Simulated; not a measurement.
input.yaml

```yaml
crystal:
  lattice:
    - [3.6829162307, 0.0, 0.0]
    - [-1.8414581154, 3.1894990158, 0.0]
    - [0.0, 0.0, 11.8437882418]
  atoms:
    - { symbol: Pb, position: [1.0, 0.0, 0.0] }
    - { symbol: Pb, position: [1.0, 0.0, 0.5] }
    - { symbol: Pb, position: [0.3333333333, 0.6666666667, 0.25] }
    - { symbol: Pb, position: [0.6666666667, 0.3333333333, 0.75] }
hamiltonian:
  xc: blyp
  pseudopotentials:
    kind: paw
    paw:
      Pb: "pseudopotentials/Pb.paw"
basis:
  ecutwfc: 420
  fft_grid_basis: typed
kpoints:
  mp_grid: { grid: [13, 13, 4], shift: [0, 0, 0] }
magnetization:
  spin_polarized: false
scf:
  occupations: { method: fermi_dirac, width: 0.1 }
```

Terminal output

```
Engine: dft, aarch64-unknown-linux-gnu
Pseudopotentials: kind: paw
Pseudopotential: Pb, paw, valence charge 14, recommended cutoff 420 eV (normal) 
Functional definition: BLYP
  parameter beta = 0.0042
  parameter a = 0.04918
  parameter b = 0.132
  parameter c = 0.2533
  parameter d = 0.349
  exchange = b88_x(beta = beta)
  correlation = lyp_c(a = a, b = b, c = c, d = d)
Crystal: 4 atoms, lattice volume = 139.125 Å³
Basis set: ecut = 420 eV, 2751 PW (Γ), exchange–correlation on 50×50×160 points (8 copies of the dense FFT grid, shifted against one another)
Bands: 32, of which v1, the nominal top of the filled ones, is band 28 counted from 1 (27 counted from 0)
Symmetry: 24 space group operations
Space group: P63/mmc (ITA 194), of the structure as read, at distance tolerance 5.2e-5 Å
k-points: 63 of 676
Non-local potential: Pb, projectors of the file, l = 0: 2, l = 1: 2, l = 2: 2, l = 3: 2
PAW form: soft (Blöchl's): semilocal exchange-correlation on the pseudo side does not see the compensation charge
PAW frozen core: Pb, regenerated for the run's functional, and the local potential with it (the file was generated under x = pbe(κ = 0.804, μ = 0.2195149727645171), c = pbe(β = 0.06672455060314922))
PAW one-centre angular grid: Pb, 590 points (default); XC on 64 Gauss nodes
Initial density: superposition of atomic densities (neutral atoms: chi_scale 0, normalization atom), corrected by the library's trained network
Initial wavefunctions: pseudopotential atomic-orbital guess
Functional: x = b88, c = lyp
SCF iter   1: F=—  HF=-47738.601614 eV  |F-HF|=—  |Δ(HF+E_count)|=         —  Δρ=5.52e-3  dr2=2.85e-2  ethr=1.77e-3  ⟨swp⟩=8.3  Hψ=20353  notcnv=0  defer=1
automatic band count: the SCF goes on with 36 bands, as 32 were too few: the levels above may hold too much charge
SCF iter   2: F=—  HF=-47738.599864 eV  |F-HF|=—  |Δ(HF+E_count)|=   1.75e-3  Δρ=3.22e-3  dr2=1.15e-2  ethr=5.09e-5  ⟨swp⟩=1.0  Hψ=2780  notcnv=0
SCF iter   3: F=—  HF=-47738.599934 eV  |F-HF|=—  |Δ(HF+E_count)|=   6.99e-5  Δρ=6.29e-4  dr2=9.23e-4  ethr=2.06e-5  ⟨swp⟩=2.0  Hψ=3348  notcnv=0
SCF iter   4: F=—  HF=-47738.600106 eV  |F-HF|=—  |Δ(HF+E_count)|=   1.73e-4  Δρ=1.24e-4  dr2=2.16e-5  ethr=1.65e-6  ⟨swp⟩=3.0  Hψ=4036  notcnv=0
SCF iter   5: F=—  HF=-47738.600139 eV  |F-HF|=—  |Δ(HF+E_count)|=   3.23e-5  Δρ=4.33e-5  dr2=3.11e-6  ethr=3.86e-8  ⟨swp⟩=2.0  Hψ=2720  notcnv=0
SCF iter   6: F=—  HF=-47738.600144 eV  |F-HF|=—  |Δ(HF+E_count)|=   5.09e-6  Δρ=1.25e-5  dr2=3.25e-7  ethr=5.56e-9  ⟨swp⟩=3.0  Hψ=4131  notcnv=0
SCF iter   7: F=-47738.600144 eV  HF=-47738.600144 eV  |F-HF|=4.58e-9  |Δ(HF+E_count)|=   3.45e-7  Δρ=4.62e-6  dr2=2.32e-8  ethr=1.79e-10  ⟨swp⟩=3.0  Hψ=4477  notcnv=0
SCF 1 converged in 7 iterations: F = -47738.600144 eV  dr2 = 2.32e-8
SCF converged after 7 iterations
Free energy (F): -47738.600144 eV
Harris-Foulkes:  -47738.600144 eV  (|F-HF|=4.58e-9)
Internal energy: -47738.531011 eV  (E = F + TS)
E sigma→0 (E₀):  -47738.565577 eV
Entropy (-TS):   -0.069133 eV (-17.283 meV/atom)
Fermi energy:    9.522168 eV
--- Per-component energies (eV) ---
  E_band       = -225.961194
  E_kinetic    = 1153.293099
  E_local      = -4416.858583  (includes V_loc(G=0)·N_el)
  E_nonlocal   = 1387.335247
  E_hartree    = 1744.682800
  E_xc         = -871.746876
  E_vxc        = -516.018185  (∫ρ·V_xc dr)
  E_paw        = -41740.514727  (= ΣΔE_a)
  E_vpaw       = -1323.071647  (= ΣTr[D̂ρ^β])
  E_aug_tail   = 0.000195  (compensation charges beyond the density's cutoff)
  E_ewald      = -4994.264663
  E_core_change = -0.457503  (= ΣΔE_core)
  E_smearing   = -0.069133  (= −TS)
  E_closure    = -0.000000  (closes the sum)
  Σ components = -47738.600144   (vs F -47738.600144, Δ=0.00e0)
```

Cost: the run behind this (4 atoms in its input) took 9.5 s of wall time on 2 threads (processor not recorded). The program was a development build.
